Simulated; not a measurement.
## Is this GeBr₂ structure a true minimum?

The cell was relaxed from a distorted copy of a database structure.

Level of theory: DFT PBE, scalar-relativistic, plane waves, PAW. Cutoff 420 eV; k points 8×4×4 on the computed 6-atom cell (Γ-centred); Gaussian smearing, width 0.02 eV; no spin polarisation.

The cell below (6 atoms, space group Amm2 (No. 38)) is relaxed within its symmetry.

```
Ge Br
1.0
     4.14445    0.00000    0.00000
     0.00000    4.76183    4.88358
     0.00000   -4.76183    4.88358
Ge Br
2 4
Cartesian
  0.0000 0.0000 9.5626
  2.0722 0.0000 4.8339
  0.0000 0.0000 6.9533
  0.0000 0.0000 3.0609
  2.0722 -2.8412 4.8872
  2.0722 2.8412 4.8872
```

For the test a repeat of it with 12 atoms (edges 4.14, 6.82, 13.64 Å) was strained at random (σ = 1.5 % a component), the atoms were moved at random (σ = 0.10 Å), and all was relaxed again on a coarse 4×2×1 mesh (in the run’s order of axes) with 0.10 eV smearing, with no symmetry imposed.

Question: Is the structure stable against such a distortion?

Answer: It doesn't return. The energy falls by 10 meV/atom on that mesh, the volume changes by 5.3 %, and the end has space group P2_1 (No. 4) at a loose tolerance. Relaxed again on an 8×4×4 mesh with 0.02 eV smearing, the new structure lies 7 meV/atom below the first (mesh in the axes of the run's cell; the cell below is made exact in the group named). Space group P2_1 (No. 4), monoclinic, a = 4.085 Å, b = 6.920 Å, c = 7.134 Å, β = 90.1°. Ge is surrounded by 1 Br at 2.54 Å, 2 Br at 2.70–2.71 Å and 2 Br at 3.06–3.07 Å; Br on its first site is surrounded by 1 Ge at 2.54 Å and 2 Ge at 3.06–3.07 Å; Br on its second site has 2 Ge at 2.70–2.71 Å.

Space group P2_1 (No. 4). a = 4.085 Å, b = 6.920 Å, c = 7.134 Å, α = 90.00°, β = 90.06°, γ = 90.00°
```csv
atom,site,symmetry,x,y,z
Ge,2a,1,0.7515,0.9644,0.7187
Br,2a,1,0.7507,0.7610,0.4215
Br,2a,1,0.7496,0.2753,0.1128
```

Wall time of the runs, where recorded: PBE single point (12 atoms), 5.9 s; PBE cell relaxation (3 runs, 6 to 12 atoms), 42 to 82 s each. They ran on one thread of Intel Xeon 6975P-C (Granite Rapids). Launch command: `dft run input.yaml --threads 1 --pin off --max-ram 2560MiB --backend cpu --events-out ev --progress --plain --runs-dir out`. The times give a sense of scale, and aren't a controlled comparison. The hosts were shared, so the times are rough. The program was a development build.
